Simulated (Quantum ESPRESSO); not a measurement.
# Si2W under changes of volume

One of the cells (15.829 Å³/atom); the others are scaled copies at fixed shape and fractional positions:

```
Si W
1.0
     0.00000    2.87420    2.87420
     2.87420    0.00000    2.87420
     2.87420    2.87420    0.00000
Si W
2 1
Cartesian
  1.4371 1.4371 1.4371
  4.3113 4.3113 4.3113
  0.0000 0.0000 0.0000
```

The cell was built by a generator and needn't be a form met in nature.

- Program: Quantum ESPRESSO 7.5
- Functional: PBE
- Potentials or basis: SSSP 1.3 efficiency PBE
- Cutoff: 748 eV
- Density cutoff: 5987 eV
- k mesh: 8 × 8 × 8
- Occupations: fermi-dirac, width 0.05 eV
- Spin: no spin polarisation

```csv
volume (Å³/atom),energy over the lowest point (meV/atom),pressure (GPa)
14.879,145.07,24.9
15.196,?,?
15.513,66.16,15.5
15.829,39.67,11.7
16.146,20.12,8.3
16.462,6.92,5.1
16.779,0.00,2.1
```

Question: What does the run at 15.196 Å³/atom give?

Answer: Energy over the lowest point 100.94 meV/atom; pressure 19.9 GPa.

Worked out: A Birch-Murnaghan fit of order 3 (a polynomial in V^(-2/3)) to the other rows has its minimum at 17.06 Å³/atom, just outside them, with B0 = V·E''(V) = 131 GPa and B' = 4.7. It gives 101.14 meV/atom at 15.196 Å³/atom, against the run's 100.94, and -dE/dV = 19.8 GPa, against 19.9.

Energies are extrapolated to zero smearing.

Timing: 7 timed runs behind this (PBE single point; inputs of 3 atoms) needed 34 to 49 s of wall time each (median 37 s), on one thread of Arm Neoverse V2. Launch command: `OMP_NUM_THREADS=1 pw.x -in pw.in > pw.out`. The hosts were shared, so the times are rough.
